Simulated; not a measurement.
Level of theory: DFT PBE, scalar-relativistic, plane waves, PAW. All cells share a 420 eV cutoff and Γ-centred k meshes spaced at most about 0.3 Å⁻¹ (2π included). No spin polarisation.

These are static total energies at zero pressure.

Two relaxed structures of Rb2PbS2:

A.

```
CELL_PARAMETERS angstrom
4.28388 0.00000 0.00000
-0.01355 5.41286 0.00000
-2.10953 -2.52861 8.11082
ATOMIC_POSITIONS crystal
Rb 0.18066 0.72790 0.75977
Rb 0.99476 0.04449 0.38857
Pb 0.81085 0.33048 0.02373
S 0.65151 0.23153 0.70315
S 0.36223 0.66560 0.12478
```

B.

```
CELL_PARAMETERS angstrom
-2.11687 4.06268 5.08062
2.11687 -4.06268 5.08062
2.11687 4.06268 -5.08062
ATOMIC_POSITIONS crystal
Rb 0.32725 0.82725 0.50000
Rb 0.67275 0.17275 0.50000
Pb 0.00000 0.00000 0.00000
S 0.75528 0.50000 0.25527
S 0.24472 0.50000 0.74472
```

Question: Which form is favoured at zero pressure, and by what margin per atom?

Answer: A is lower, by 141 meV/atom. A has space group P1 (No. 1), 37.6 Å³/atom and a gap of 1.60 eV on its mesh; B has space group Immm (No. 71), 35.0 Å³/atom and a gap of 0.14 eV. Counting S atoms around Pb and Rb (those within 1.25 times the shortest such distance or 1.15 times the sum of covalent radii; a plus sign parts nearer from farther groups; a slash parts the counts of unlike sites), A has Rb 4/5, Pb 3 and B has Rb 4+2, Pb 4. The lower one is the more open, so pressure narrows the difference. In A, Rb on its first site has 3 S at 3.22–3.36 Å, 2 S at 3.60–3.62 Å, 4 Pb at 3.98–4.14 Å and 4 Rb at 4.01–4.28 Å; around Pb lie 3 S at 2.61–2.77 Å and 6 Rb at 3.85–4.17 Å; around S on its first site lie 1 Pb at 2.61 Å, 4 Rb at 3.33–3.36 Å and 2 Rb at 3.60–3.62 Å; 2 more sites not described. In B, around Rb lie 4 S at 3.44 Å, 1 Rb at 3.51 Å, 2 S at 3.87 Å and 2 Pb at 3.94 Å; Pb has 4 S at 2.90 Å and 4 Rb at 3.94 Å; S is surrounded by 2 Pb at 2.90 Å, 4 Rb at 3.44 Å and 2 Rb at 3.87 Å. Origin: A, invented, then shaken at random and relaxed again; B, invented.

Spin–orbit coupling, which can matter for Pb, is left out. Kohn–Sham gaps at this level usually fall short of measured ones. The missing spin–orbit coupling can work the other way here. Cells relaxed within their symmetry can be saddle points.
